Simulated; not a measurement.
# TlBiSe2: the cell at several levels of theory, part 2 of 3

The system is TlBiSe2 as one 4-atom ordering (R-3m) on the rocksalt lattice, a generated structure that needn't be the ground state.

Plane waves. Earlier steps stand in the parts before.

## (3) r2SCAN: cell and atoms

It starts from the cell of step 2.

File input.yaml:

```yaml
crystal:
  lattice:
    - [2.1588463122, 1.2464104995, 7.6370593316]
    - [-2.1588463122, 1.2464104995, 7.6370593316]
    - [0.0, -2.492820999, 7.6370593316]
  atoms:
    - { symbol: Tl, position: [1.0, 0.0, 0.0] }
    - { symbol: Bi, position: [0.5, 0.5, 0.5] }
    - { symbol: Se, position: [0.2387914248, 0.2387914248, 0.2387914248] }
    - { symbol: Se, position: [0.7612085752, 0.7612085752, 0.7612085752] }
kpoints:
  mp_grid: { grid: [6, 6, 6] }
hamiltonian:
  xc: r2scan
scf:
  occupations: { method: fermi_dirac, width: 0.02 }
relax:
  f_tol: 0.005
  cell: {}
```

The run is started by

```console
$ dft run input.yaml --threads 2 --pin off --max-ram 2211MiB --backend cpu --events-out ev --progress --plain --runs-dir out
```

Standard output:

```text
Warning: RAYON_NUM_THREADS=2 ignored (pool sized by the plan → 2); use --threads N
basis.fft_grid_basis auto: the FFT boxes are laid along the combinations [[1, 0, -1], [0, 1, -1], [0, 0, 1]] of the cell's own vectors, 4.318, 4.318 and 8.034 Å long. The dense box has 32×32×60 points. Along the cell's own vectors, as sized, it would have 60×60×60, 3.52 times as many. Of the 12 symmetry operations that the crystal satisfies within crystal.symmetry.tolerance (time reversal apart; of a slab, those that keep its plane) the dense box along the cell's own vectors carries 12, and the one as laid loses 8 of those. basis.fft_grid_basis: typed keeps the cell's own vectors: state it where this run's energies or levels are differenced outside the engine with another run's, or held beside a run that keeps those vectors.
Engine: dft, aarch64-unknown-linux-gnu
Pseudopotentials: kind: paw
Pseudopotential: Tl, paw, valence charge 13, recommended cutoff 500 eV (meta_gga), Tl.paw
Pseudopotential: Bi, paw, valence charge 15, recommended cutoff 500 eV (meta_gga), Bi.paw
Pseudopotential: Se, paw, valence charge 16, recommended cutoff 500 eV (meta_gga), Se.paw
Functional definition: r2SCAN
  parameter k0 = 0.174
  parameter k1 = 0.065
  parameter a1 = 4.9479
  exchange = r2scan_x(k0 = k0, k1 = k1, a1 = a1)
  correlation = r2scan_c
Crystal: 4 atoms, lattice volume = 123.299 Å³
Basis set: ecut = 500 eV, 3135 PW (Γ), FFT grids on a1−a3, a2−a3, a3, exchange–correlation on 128×128×240 points (64 copies of the dense FFT grid, shifted against one another)
Bands: 36, of which v1, the nominal top of the filled ones, is band 30 counted from 1 (29 counted from 0)
Symmetry: 12 space group operations
Space group: R-3m (ITA 166), of the structure as read, at distance tolerance 5.0e-5 Å
k-points: 32 of 216
Non-local potential: Tl, projectors of the file, l = 0: 2, l = 1: 2, l = 2: 2, l = 3: 1
Non-local potential: Bi, projectors of the file, l = 0: 2, l = 1: 2, l = 2: 2, l = 3: 2
Non-local potential: Se, projectors of the file, l = 0: 2, l = 1: 2, l = 2: 3, l = 3: 1
PAW form: soft (Blöchl's): semilocal exchange-correlation on the pseudo side does not see the compensation charge
PAW frozen core: Tl, regenerated for the run's functional (the file was generated under x = pbe(κ = 0.804, μ = 0.2195149727645171), c = pbe(β = 0.06672455060314922))
PAW frozen core: Bi, regenerated for the run's functional (the file was generated under x = pbe(κ = 0.804, μ = 0.2195149727645171), c = pbe(β = 0.06672455060314922))
PAW frozen core: Se, regenerated for the run's functional (the file was generated under x = pbe(κ = 0.804, μ = 0.2195149727645171), c = pbe(β = 0.06672455060314922))
PAW one-centre angular grid: Tl, 590 points (default); XC on 160 Gauss nodes
PAW one-centre angular grid: Bi, 590 points (default); XC on 160 Gauss nodes
PAW one-centre angular grid: Se, 590 points (default); XC on 160 Gauss nodes
Initial density: superposition of atomic densities (neutral atoms: chi_scale 0, normalization atom), corrected by the library's trained network
Initial wavefunctions: pseudopotential atomic-orbital guess
Functional: x = r2scan, c = r2scan; τ floored in thin density (d = 2e-4 eV/Å³)
SCF iter   1: F=—  HF=-34827.926269 eV  |F-HF|=—  |Δ(HF+E_count)|=         —  Δρ=5.61e-3  dr2=5.45e-2  dr2_τ=1.04e-2  ethr=1.77e-3  ⟨swp⟩=8.3  Hψ=5281  notcnv=0  defer=1
preconditioner: auto → Resta (q_TF=auto, 2.420 Å⁻¹)  ε∞=3.7  [insulator: Δε(μ)=0.535 eV  Ē_g=11.176 eV  σ=0.020 eV  W_gap=1.00  n_scr=28 (ndim 8)  ℏωp=18.3 eV  f_vac=0.042  D(μ)=0.00/eV (n_scr^D=0)  ε∞_Penn≈3.7]
SCF iter   2: F=—  HF=-34827.920372 eV  |F-HF|=—  |Δ(HF+E_count)|=   5.90e-3  Δρ=2.17e-3  dr2=6.08e-3  dr2_τ=6.31e-4  ethr=9.08e-5  ⟨swp⟩=2.7  Hψ=2021  notcnv=0  defer=47
SCF iter   3: F=—  HF=-34827.920188 eV  |F-HF|=—  |Δ(HF+E_count)|=   1.84e-4  Δρ=7.25e-4  dr2=8.00e-4  dr2_τ=1.81e-5  ethr=1.01e-5  ⟨swp⟩=2.0  Hψ=1666  notcnv=0  defer=15
automatic band count: iteration 3 solves 35 bands in place of 36: the levels show a gap, and the empty bands left out lie too high to hold charge; the band table lists the bands solved (type scf.n_extra_bands for more)
SCF iter   4: F=—  HF=-34827.920316 eV  |F-HF|=—  |Δ(HF+E_count)|=   1.28e-4  Δρ=2.79e-4  dr2=6.78e-5  dr2_τ=6.35e-6  ethr=1.33e-6  ⟨swp⟩=2.0  Hψ=1591  notcnv=0  defer=15
SCF iter   5: F=—  HF=-34827.920350 eV  |F-HF|=—  |Δ(HF+E_count)|=   3.41e-5  Δρ=6.58e-5  dr2=4.62e-6  dr2_τ=1.56e-7  ethr=1.13e-7  ⟨swp⟩=2.0  Hψ=2065  notcnv=0  defer=15
SCF iter   6: F=—  HF=-34827.920354 eV  |F-HF|=—  |Δ(HF+E_count)|=   3.15e-6  Δρ=1.14e-5  dr2=2.45e-7  dr2_τ=4.33e-9  ethr=7.70e-9  ⟨swp⟩=2.0  Hψ=1585  notcnv=0  defer=15
SCF iter   7: F=-34827.920354 eV  HF=-34827.920354 eV  |F-HF|=5.56e-9  |Δ(HF+E_count)|=   7.93e-8  Δρ=4.18e-6  dr2=2.62e-8  dr2_τ=1.79e-9  ethr=1.67e-10  ⟨swp⟩=4.6  Hψ=4167  notcnv=0
SCF 1 converged in 7 iterations: F = -34827.920354 eV  dr2 = 2.62e-8
relax step   1: F+E_penalty+E_count = -34827.92035364 eV  Δ(F+E_penalty+E_count) = +0.000e0 eV  max|allowed force component| = 8.497e-2 eV/Å  Δτ_max = 0.0000 Å  P = -1.055 GPa  Ω = 123.299 Å³  (7 SCF iters, dr2 threshold 1.00e-7 eV, accepted)
Crystal: 4 atoms, lattice volume = 119.570 Å³
Basis set: ecut = 500 eV, 3069 PW (Γ), FFT grids on a1−a3, a2−a3, a3, exchange–correlation on 128×128×240 points (64 copies of the dense FFT grid, shifted against one another)
Initial density: handed on by an earlier stage of this run
Initial wavefunctions: those handed on with the density
iter 1 solved again at ethr=1.41e-5 eV; its pass at ethr=3.10e-3 eV (dr2=8.48e-3 eV) is discarded
SCF iter   1: F=—  HF=-34827.884053 eV  |F-HF|=—  |Δ(HF+E_count)|=         —  Δρ=1.67e-3  dr2=8.32e-3  dr2_τ=1.67e-2  ethr=1.41e-5  ⟨swp⟩=2.0  Hψ=5668  notcnv=0
automatic band count: iteration 1 solves 35 bands in place of 36: the levels show a gap, and the empty bands left out lie too high to hold charge; the band table lists the bands solved (type scf.n_extra_bands for more)
preconditioner: auto → Resta (q_TF=auto, 2.432 Å⁻¹)  ε∞=3.9  [insulator: Δε(μ)=0.451 eV  Ē_g=10.891 eV  σ=0.020 eV  W_gap=1.00  n_scr=28 (ndim 8)  ℏωp=18.6 eV  f_vac=0.039  D(μ)=0.00/eV (n_scr^D=0)  ε∞_Penn≈3.9]
SCF iter   2: F=—  HF=-34827.923787 eV  |F-HF|=—  |Δ(HF+E_count)|=   3.97e-2  Δρ=7.90e-4  dr2=1.55e-3  dr2_τ=3.71e-5  ethr=1.39e-5  ⟨swp⟩=3.0  Hψ=1885  notcnv=0
SCF iter   3: F=—  HF=-34827.923675 eV  |F-HF|=—  |Δ(HF+E_count)|=   1.12e-4  Δρ=3.17e-4  dr2=1.59e-4  dr2_τ=1.16e-5  ethr=2.58e-6  ⟨swp⟩=2.8  Hψ=2105  notcnv=0
SCF iter   4: F=—  HF=-34827.923714 eV  |F-HF|=—  |Δ(HF+E_count)|=   3.87e-5  Δρ=1.49e-4  dr2=3.80e-5  dr2_τ=4.60e-7  ethr=2.64e-7  ⟨swp⟩=2.5  Hψ=1958  notcnv=0
SCF iter   5: F=—  HF=-34827.923723 eV  |F-HF|=—  |Δ(HF+E_count)|=   9.06e-6  Δρ=3.31e-5  dr2=1.95e-6  dr2_τ=7.96e-8  ethr=6.33e-8  ⟨swp⟩=2.2  Hψ=1855  notcnv=0
SCF iter   6: F=-34827.923723 eV  HF=-34827.923723 eV  |F-HF|=1.57e-7  |Δ(HF+E_count)|=   1.31e-7  Δρ=1.28e-5  dr2=1.83e-7  dr2_τ=5.35e-9  ethr=6.67e-10  ⟨swp⟩=5.0  Hψ=4378  notcnv=0
SCF 2 converged in 6 iterations: F = -34827.923723 eV  dr2 = 1.83e-7
relax step   2: F+E_penalty+E_count = -34827.92372281 eV  Δ(F+E_penalty+E_count) = -3.369e-3 eV  max|allowed force component| = 1.880e-1 eV/Å  Δτ_max = 0.0216 Å  P = +0.693 GPa  Ω = 119.570 Å³  energy of the carried Pulay correction = +2.499e-4 eV  (6 SCF iters, dr2 threshold 4.00e-7 eV, accepted)
Crystal: 4 atoms, lattice volume = 120.406 Å³
iter 1 solved again at ethr=5.44e-6 eV; its pass at ethr=3.10e-3 eV (dr2=3.27e-3 eV) is discarded
SCF iter   1: F=—  HF=-34827.926475 eV  |F-HF|=—  |Δ(HF+E_count)|=         —  Δρ=1.55e-3  dr2=2.99e-3  dr2_τ=4.02e-3  ethr=5.44e-6  ⟨swp⟩=2.0  Hψ=5312  notcnv=0
automatic band count: iteration 1 solves 35 bands in place of 36: the levels show a gap, and the empty bands left out lie too high to hold charge; the band table lists the bands solved (type scf.n_extra_bands for more)
preconditioner: auto → Resta (q_TF=auto, 2.429 Å⁻¹)  ε∞=3.9  [insulator: Δε(μ)=0.451 eV  Ē_g=10.810 eV  σ=0.020 eV  W_gap=1.00  n_scr=28 (ndim 8)  ℏωp=18.5 eV  f_vac=0.042  D(μ)=0.00/eV (n_scr^D=0)  ε∞_Penn≈3.9]
SCF iter   2: F=—  HF=-34827.929810 eV  |F-HF|=—  |Δ(HF+E_count)|=   3.33e-3  Δρ=6.97e-4  dr2=4.90e-4  dr2_τ=3.31e-6  ethr=4.99e-6  ⟨swp⟩=2.0  Hψ=1760  notcnv=0
SCF iter   3: F=—  HF=-34827.929786 eV  |F-HF|=—  |Δ(HF+E_count)|=   2.42e-5  Δρ=1.38e-4  dr2=3.44e-5  dr2_τ=1.37e-6  ethr=8.16e-7  ⟨swp⟩=2.0  Hψ=2235  notcnv=0
SCF iter   4: F=—  HF=-34827.929811 eV  |F-HF|=—  |Δ(HF+E_count)|=   2.55e-5  Δρ=6.12e-5  dr2=6.35e-6  dr2_τ=1.54e-7  ethr=5.74e-8  ⟨swp⟩=2.0  Hψ=1372  notcnv=0
SCF iter   5: F=-34827.929815 eV  HF=-34827.929815 eV  |F-HF|=2.01e-7  |Δ(HF+E_count)|=   3.45e-6  Δρ=1.44e-5  dr2=3.58e-7  dr2_τ=9.13e-9  ethr=6.67e-10  ⟨swp⟩=4.0  Hψ=5011  notcnv=0
SCF 3 converged in 5 iterations: F = -34827.929815 eV  dr2 = 3.58e-7
relax step   3: F+E_penalty+E_count = -34827.92981472 eV  Δ(F+E_penalty+E_count) = -6.092e-3 eV  max|allowed force component| = 2.391e-2 eV/Å  Δτ_max = 0.0269 Å  P = -0.001 GPa  Ω = 120.406 Å³  energy of the carried Pulay correction = +1.932e-4 eV  (5 SCF iters, dr2 threshold 4.00e-7 eV, accepted)
Crystal: 4 atoms, lattice volume = 120.557 Å³
iter 1 solved again at ethr=1.38e-7 eV; its pass at ethr=3.10e-3 eV (dr2=8.27e-5 eV) is discarded
SCF iter   1: F=—  HF=-34827.929756 eV  |F-HF|=—  |Δ(HF+E_count)|=         —  Δρ=2.54e-4  dr2=7.19e-5  dr2_τ=1.67e-4  ethr=1.38e-7  ⟨swp⟩=2.2  Hψ=5479  notcnv=0
automatic band count: iteration 1 solves 35 bands in place of 36: the levels show a gap, and the empty bands left out lie too high to hold charge; the band table lists the bands solved (type scf.n_extra_bands for more)
preconditioner: auto → Resta (q_TF=auto, 2.429 Å⁻¹)  ε∞=3.9  [insulator: Δε(μ)=0.457 eV  Ē_g=10.815 eV  σ=0.020 eV  W_gap=1.00  n_scr=28 (ndim 8)  ℏωp=18.5 eV  f_vac=0.042  D(μ)=0.00/eV (n_scr^D=0)  ε∞_Penn≈3.9]
SCF iter   2: F=—  HF=-34827.929976 eV  |F-HF|=—  |Δ(HF+E_count)|=   2.20e-4  Δρ=1.15e-4  dr2=1.32e-5  dr2_τ=2.18e-7  ethr=1.20e-7  ⟨swp⟩=2.0  Hψ=1626  notcnv=0
SCF iter   3: F=—  HF=-34827.929971 eV  |F-HF|=—  |Δ(HF+E_count)|=   5.00e-6  Δρ=3.35e-5  dr2=1.70e-6  dr2_τ=7.78e-8  ethr=2.21e-8  ⟨swp⟩=2.0  Hψ=1824  notcnv=0
SCF iter   4: F=—  HF=-34827.929972 eV  |F-HF|=—  |Δ(HF+E_count)|=   5.93e-7  Δρ=1.12e-5  dr2=2.06e-7  dr2_τ=4.74e-9  ethr=2.83e-9  ⟨swp⟩=2.0  Hψ=2080  notcnv=0
SCF iter   5: F=-34827.929972 eV  HF=-34827.929972 eV  |F-HF|=2.91e-11  |Δ(HF+E_count)|=   9.37e-8  Δρ=4.18e-6  dr2=2.91e-8  dr2_τ=4.91e-10  ethr=5.96e-11  ⟨swp⟩=5.0  Hψ=4350  notcnv=0
SCF 4 converged in 5 iterations: F = -34827.929972 eV  dr2 = 2.91e-8
relax step   4: F+E_penalty+E_count = -34827.92997194 eV  Δ(F+E_penalty+E_count) = -1.572e-4 eV  max|allowed force component| = 1.694e-3 eV/Å  Δτ_max = 0.0043 Å  P = -0.011 GPa  Ω = 120.557 Å³  energy of the carried Pulay correction = +1.830e-4 eV  (5 SCF iters, dr2 threshold 3.57e-8 eV, accepted)
Initial wavefunctions: pseudopotential atomic-orbital guess (no wavefunctions were taken with the density)
iter 1 solved again at ethr=4.68e-8 eV; its pass at ethr=3.10e-3 eV (dr2=2.81e-5 eV) is discarded
SCF iter   1: F=—  HF=-34827.929790 eV  |F-HF|=—  |Δ(HF+E_count)|=         —  Δρ=1.55e-5  dr2=5.89e-8  dr2_τ=2.33e-7  ethr=4.68e-8  ⟨swp⟩=4.2  Hψ=8309  notcnv=0
preconditioner: auto → Resta (q_TF=auto, 2.429 Å⁻¹)  ε∞=3.7  [insulator: Δε(μ)=0.456 eV  Ē_g=11.184 eV  σ=0.020 eV  W_gap=1.00  n_scr=28 (ndim 8)  ℏωp=18.5 eV  f_vac=0.042  D(μ)=0.00/eV (n_scr^D=0)  ε∞_Penn≈3.7]
SCF iter   2: F=—  HF=-34827.929804 eV  |F-HF|=—  |Δ(HF+E_count)|=   1.39e-5  Δρ=8.06e-6  dr2=2.00e-8  dr2_τ=6.15e-9  ethr=9.82e-11  ⟨swp⟩=2.2  Hψ=2123  notcnv=0
SCF iter   3: F=—  HF=-34827.929804 eV  |F-HF|=—  |Δ(HF+E_count)|=   4.10e-8  Δρ=1.53e-6  dr2=2.51e-9  dr2_τ=2.67e-10  ethr=3.33e-11  ⟨swp⟩=2.0  Hψ=1792  notcnv=0
SCF iter   4: F=—  HF=-34827.929804 eV  |F-HF|=—  |Δ(HF+E_count)|=   1.78e-9  Δρ=4.61e-7  dr2=3.14e-10  dr2_τ=1.38e-11  ethr=4.18e-12  ⟨swp⟩=2.0  Hψ=2112  notcnv=0
SCF iter   5: F=-34827.929804 eV  HF=-34827.929804 eV  |F-HF|=4.37e-11  |Δ(HF+E_count)|=  1.53e-10  Δρ=1.97e-7  dr2=1.94e-11  dr2_τ=4.29e-12  ethr=1.00e-12  ⟨swp⟩=3.5  Hψ=4632  notcnv=0
SCF 5 converged in 5 iterations: F = -34827.929804 eV  dr2 = 1.94e-11
relax step   5: F+E_penalty+E_count = -34827.92980428 eV  Δ(F+E_penalty+E_count) = +1.677e-4 eV  max|allowed force component| = 1.698e-3 eV/Å  Δτ_max = 0.0000 Å  P = -0.013 GPa  Ω = 120.557 Å³  stress off target by 1.60e-2 GPa  SCF on the basis re-selected at this cell (its energy is not comparable with the rows above)  (5 SCF iters)
basis re-selected at this cell: Δ(F+E_penalty+E_count) = +1.677e-4 eV, ΔP = -0.001 GPa vs the last step (what re-selecting the basis moved, of the pressure what is left beyond the Pulay correction that the steps carried, after the strain that the cell walked since its last selection, with what the two solves' SCF thresholds leave and, on support functions, any second-order correction that the steps lacked; it is no measure of the basis error at this ecutwfc). This SCF's stress stands 1.60e-2 GPa from its target on what of the cell is left free (relax.cell.stress_tol is 5.00e-2 GPa) and its largest allowed force component is 1.70e-3 eV/Å (relax.f_tol is 5.00e-3 eV/Å): within both
SCF converged after 5 iterations
Free energy (F): -34827.929804 eV
Harris-Foulkes:  -34827.929804 eV  (|F-HF|=4.37e-11)
Internal energy: -34827.929804 eV  (E = F + TS)
E sigma→0 (E₀):  -34827.929804 eV
Entropy (-TS):   -0.000000 eV (-0.000 meV/atom)
Fermi energy:    8.300503 eV
--- Per-component energies (eV) ---
  E_band       = -941.690999
  E_kinetic    = 869.617038
  E_local      = -7692.813491  (includes V_loc(G=0)·N_el)
  E_nonlocal   = -309.244972
  E_hartree    = 3420.772700
  E_xc         = -557.437093
  E_vxc        = -525.968013  (∫ρ·V_xc dr)
  E_paw        = -24727.915283  (= ΣΔE_a)
  E_vpaw       = -158.019032  (= ΣTr[D̂ρ^β])
  E_aug_tail   = -0.000690  (compensation charges beyond the density's cutoff)
  E_vtau       = 33.192758  (kinetic-family band-sum trace: ∫τ·v_τ [+ j·A + Jᵃ·Aᵃ] dr)
  E_ewald      = -5829.293782
  E_core_change = -1.614232  (= ΣΔE_core)
  E_smearing   = -0.000000  (= −TS)
  E_closure    = 0.000000  (closes the sum)
  Σ components = -34827.929804   (vs F -34827.929804, Δ=0.00e0)
--- Forces (eV/Å), atoms counted from 1 ---
  atom   1  Tl     0.00000000    -0.00000000     0.00000000
  atom   2  Bi    -0.00000000     0.00000000     0.00000000
  atom   3  Se    -0.00000000    -0.00000000     0.00169826
  atom   4  Se     0.00000000     0.00000000    -0.00169826
  max |Σ_I F_I| component: 2.17e-19 eV/Å
--- Stress (GPa, compression-positive) ---
       -0.011173       0.000000       0.000000
        0.000000      -0.011173      -0.000000
        0.000000      -0.000000      -0.016018
  P = ⅓ Tr σ = -0.0128 GPa (-0.128 kbar)
--- Relaxed structure (4 steps of the walk, 4 accepted, 1 SCFs on fresh bases) ---
  F+E_penalty+E_count = -34827.92980428 eV   max|allowed force component| = 1.698e-3 eV/Å   (the final SCF, on the basis selected at the relaxed cell)
  cell:  # Å, volume = 120.5572 Å³
    - [2.1391557883167085, 1.2350421702231977, 7.605320768373422]
    - [-2.1391557883167085, 1.2350421702231977, 7.605320768373422]
    - [-2.0723828522063366e-34, -2.4700843404463964, 7.605320768373422]
  atoms:
    - { symbol: Tl, position: [1.0, 0.0, -5.551115123125783e-17] }
    - { symbol: Bi, position: [0.5, 0.5, 0.5] }
    - { symbol: Se, position: [0.23883501771505244, 0.23883501771505244, 0.23883501771505247] }
    - { symbol: Se, position: [0.7611649822849474, 0.7611649822849474, 0.7611649822849476] }
```

Run time: 44 s. Hardware: 2 threads of Arm Neoverse V1, shared host; peak memory 0.75 GiB.

The path of the relaxation:

| step | energy change (meV/atom) | largest force (eV/Å) | pressure (GPa) | volume (Å³/atom) |
| --- | --- | --- | --- | --- |
| 1 | 0.0 | 0.0850 | -1.06 | 30.825 |
| 2 | -0.8 | 0.1880 | 0.69 | 29.892 |
| 3 | -2.4 | 0.0239 | 0.00 | 30.102 |
| 4 | -2.4 | 0.0017 | -0.01 | 30.139 |
| 5 | -2.4 | 0.0017 | -0.01 | 30.139 |

The table lists every geometry solved, with passes on a fresh basis, whose energies don't compare exactly with the rows above.

|  | before | after | change |
| --- | --- | --- | --- |
| a (Å) | 4.318 | 4.278 | -0.91 % |
| c (Å) | 22.911 | 22.816 | -0.42 % |
| volume (Å³/atom) | 30.825 | 30.139 | -2.22 % |
| shortest distance (Å) | 2.991 | 2.969 | -0.74 % |
| space group | R-3m | R-3m | same |

[end of part 2 of 3]
